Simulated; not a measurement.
Level of theory: DFT PBE, scalar-relativistic, plane waves, PAW. Settings: cutoff 420 eV, Γ-centred meshes spaced at most about 0.3 Å⁻¹, and about 0.25 Å⁻¹ or finer for metals (2π included), Gaussian smearing. No spin polarisation.

Temperature and zero-point effects are left out.

Question: Order these relaxed structures of CuOs₂ by energy, lowest first, with the energy over the lowest of them.
A. Space group P4/nmm (No. 129), tetragonal, a = 3.727 Å, c = 6.258 Å. Cu has 1 Os at 2.45 Å and 8 Os at 2.64–2.69 Å; Os on a site of symmetry -4m2 has 8 Os at 2.64 Å and 4 Cu at 2.69 Å; around Os on a site of symmetry 4mm lie 1 Cu at 2.45 Å, 4 Os at 2.64 Å and 4 Cu at 2.64 Å.
B. Space group Fm-3m (No. 225), cubic, a = 5.669 Å. Cu has 8 Os at 2.45 Å; Os is surrounded by 4 Cu at 2.45 Å and 6 Os at 2.83 Å.
C. Space group P6/mmm (No. 191), hexagonal, a = 4.328 Å, c = 2.647 Å. Cu is surrounded by 2 Cu at 2.65 Å and 12 Os at 2.83 Å; around Os lie 5 Os at 2.50–2.65 Å and 6 Cu at 2.83 Å.

Answer: C (0 meV/atom), A (28 meV/atom), B (656 meV/atom). Forms: C P6/mmm; A Cu2Sb type, P4/nmm; B fluorite type, Fm-3m. Counting all near atoms (those within 1.25 times the shortest distance at each site; a plus sign parts nearer from farther groups; a slash parts the counts of unlike sites): C has Cu 14, Os 11; A has Cu 9, Os 9/12; B has Cu 8, Os 4+6. All come from invented guesses. Even the lowest of the cells shown lies +0.58 eV/atom against the elements.

For metals, differences of a few meV/atom aren't resolved. Spin–orbit coupling, which can matter for Os, is left out. Cells relaxed within their symmetry can be saddle points. Some candidate types were left out of the draw beforehand, so a known form may be missing.
